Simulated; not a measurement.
## Structures of TeAs$_{3}$: which is lowest?

Plane-wave DFT with scalar-relativistic PAW potentials, cutoff 420 eV, Γ-centred meshes chosen by cell and gap, Gaussian smearing with energies taken to zero width. Every cell was relaxed (cell and atoms) in a run of its own, within the symmetry of its start. Functional: PBE.

Relaxed structures (starts from databases or built by putting these elements on another compound's sites):
A. P6/mmm, 4 atoms in the computed cell, a = 5.110 Å, c = 5.411 Å; sites (symmetry × multiplicity) Te 6/mmm × 1, As -6m2 × 2 + 6/mmm × 1; start: built
B. Pm-3n, 8 atoms in the computed cell, a = 5.584 Å; sites (symmetry × multiplicity) Te m-3. × 2, As -4m.2 × 6; start: built

Problem. Rank them by energy. Could pressure change the order?

Solution.
```tsv
structure	group	E − E(lowest) (meV/atom)	V (Å³/atom)	gap on mesh (eV)
B	Pm-3n	0.0	21.77	0.00
A	P6/mmm	347	30.59	0.00
```

B is lowest, 347 meV/atom under A. The lowest is also the densest of these, so pressure wouldn't bring one of the others in at first order. Other structures may lie lower than all of these, and vibrations aren't counted.

Spin-orbit coupling is left out, which matters for the bands of heavy elements.

Run times: of two timed runs behind this (PBE cell relaxation; inputs of 4 to 8 atoms), the shorter needed 90 s of wall time and the longer 1.9 min, on one thread of Arm Neoverse V1. Launch command: `dft run input.yaml --threads 1 --pin off --max-ram 2560MiB --backend cpu --events-out ev --progress --plain --runs-dir out`. The hosts were shared with other jobs. The program was a development build.
